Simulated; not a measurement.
Input

```yaml
crystal:
  lattice:
    - [-2.0426592587, 2.0426592587, 2.0426592587]
    - [2.0426592587, -2.0426592587, 2.0426592587]
    - [2.0426592587, 2.0426592587, -2.0426592587]
  atoms:
    - { symbol: "Y", position: [0.0, 0.0, 0.0] }
hamiltonian:
  xc: revpbe
  pseudopotentials:
    kind: paw
    paw:
      "Y": "pseudopotentials/Y.paw"
basis:
  ecutwfc: 420
  fft_grid_basis: typed
kpoints:
  mp_grid: { grid: [18, 18, 18], shift: [0, 0, 0] }
magnetization:
  spin_polarized: false
scf:
  occupations: { method: fermi_dirac, width: 0.1 }
output:
  stress: true
  write_density: true
  write_potential: true
  elf: true
  volumetric_format: npy
```

and its output:

```
Engine: dft, aarch64-unknown-linux-gnu
Pseudopotentials: kind: paw
Pseudopotential: Y, paw, valence charge 11, recommended cutoff 420 eV (normal) 
Functional definition: revPBE
  parameter kappa = 1.245
  parameter beta = 0.06672455060314922
  exchange = pbe_x(kappa = kappa, mu = beta*pi^2/3)
  correlation = pbe_c(beta = beta)
Crystal: 1 atoms, lattice volume = 34.092 Å³
Basis set: ecut = 420 eV, 675 PW (Γ)
Bands: 10, of which v1, the nominal top of the filled ones, is band 6 counted from 1 (5 counted from 0)
Symmetry: 48 space group operations
Space group: Im-3m (ITA 229), of the structure as read, at distance tolerance 3.2e-5 Å
k-points: 195 of 5832
Non-local potential: Y, projectors of the file, l = 0: 3, l = 1: 2, l = 2: 2, l = 3: 1
PAW form: soft (Blöchl's): semilocal exchange-correlation on the pseudo side does not see the compensation charge
PAW frozen core: Y, regenerated for the run's functional, and the local potential with it (the file was generated under x = pbe(κ = 0.804, μ = 0.2195149727645171), c = pbe(β = 0.06672455060314922))
PAW one-centre angular grid: Y, 590 points (default); XC on 64 Gauss nodes
Initial density: superposition of atomic densities (neutral atoms: chi_scale 0, normalization atom), corrected by the library's trained network
Initial wavefunctions: pseudopotential atomic-orbital guess
Functional: x = revpbe(κ = 1.245, μ = 0.2195149727645171), c = pbe(β = 0.06672455060314922)
SCF iter   1: F=—  HF=-3853.429419 eV  |F-HF|=—  |Δ(HF+E_count)|=         —  Δρ=2.06e-3  dr2=6.29e-4  ethr=1.77e-3  ⟨swp⟩=5.0  Hψ=11063  notcnv=0
SCF iter   2: F=—  HF=-3853.430112 eV  |F-HF|=—  |Δ(HF+E_count)|=   6.93e-4  Δρ=1.31e-3  dr2=2.82e-4  ethr=5.72e-6  ⟨swp⟩=2.1  Hψ=4451  notcnv=0
SCF iter   3: F=—  HF=-3853.430542 eV  |F-HF|=—  |Δ(HF+E_count)|=   4.30e-4  Δρ=2.04e-4  dr2=1.75e-5  ethr=2.56e-6  ⟨swp⟩=2.8  Hψ=3213  notcnv=0
SCF iter   4: F=—  HF=-3853.430538 eV  |F-HF|=—  |Δ(HF+E_count)|=   4.21e-6  Δρ=1.06e-4  dr2=2.76e-6  ethr=1.59e-7  ⟨swp⟩=2.3  Hψ=2696  notcnv=0
iter 5 did not close the SCF: its close was put off for the readings that it lacked (scf_convergence_deferred on its scf_iter line)
SCF iter   5: F=-3853.430538 eV  HF=-3853.430538 eV  |F-HF|=1.00e-9  |Δ(HF+E_count)|=   1.38e-7  Δρ=1.03e-5  dr2=2.05e-8  ethr=2.51e-8  ⟨swp⟩=3.0  Hψ=3243  notcnv=0
SCF iter   6: F=-3853.430538 eV  HF=-3853.430538 eV  |F-HF|=7.37e-10  |Δ(HF+E_count)|=   4.37e-9  Δρ=2.91e-6  dr2=1.97e-9  ethr=1.86e-10  ⟨swp⟩=4.7  Hψ=9585  notcnv=0
SCF 1 converged in 6 iterations: F = -3853.430538 eV  dr2 = 1.97e-9
SCF converged after 6 iterations
Free energy (F): -3853.430538 eV
Harris-Foulkes:  -3853.430538 eV  (|F-HF|=7.37e-10)
Internal energy: -3853.348980 eV  (E = F + TS)
E sigma→0 (E₀):  -3853.389759 eV
Entropy (-TS):   -0.081558 eV (-81.558 meV/atom)
Fermi energy:    9.119932 eV
--- Per-component energies (eV) ---
  E_band       = -126.735030
  E_kinetic    = 303.856043
  E_local      = -626.268439  (includes V_loc(G=0)·N_el)
  E_nonlocal   = 49.354059
  E_hartree    = 198.527698
  E_xc         = -172.932063
  E_vxc        = -198.102655  (∫ρ·V_xc dr)
  E_paw        = -2829.781945  (= ΣΔE_a)
  E_vpaw       = -52.628489  (= ΣTr[D̂ρ^β])
  E_aug_tail   = 0.000003  (compensation charges beyond the density's cutoff)
  E_ewald      = -776.052617
  E_core_change = -0.051719  (= ΣΔE_core)
  E_smearing   = -0.081558  (= −TS)
  E_closure    = 0.000000  (closes the sum)
  Σ components = -3853.430538   (vs F -3853.430538, Δ=0.00e0)
--- Stress (GPa, compression-positive) ---
       -0.001490       0.000000       0.000000
       -0.000000      -0.001490       0.000000
        0.000000      -0.000000      -0.001490
  P = ⅓ Tr σ = -0.0015 GPa (-0.015 kbar)
--- Band table (eV; the first three rows and the last of 195) ---
  k-point 0: bands = ["-33.8307", "-13.5627", "-13.5627", "-13.5627", "4.4158", "10.7702", "10.7702", "10.7702", "12.5917", "12.5917"]
  k-point 1: bands = ["-33.8290", "-13.5779", "-13.5675", "-13.5628", "4.4927", "10.7127", "10.7453", "10.8441", "12.5013", "12.5903"]
  k-point 2: bands = ["-33.8241", "-13.6215", "-13.5812", "-13.5629", "4.7182", "10.5550", "10.6445", "11.0638", "12.3164", "12.5912"]
  k-point 194: bands = ["-33.7317", "-13.8989", "-13.8989", "-13.8989", "7.7548", "7.7548", "14.2005", "14.2005", "14.2005", "14.3522"]
```

Cost: the revPBE equation of state behind this took 2.2 s (wall time) on 2 threads (processor not recorded). The program was a development build.
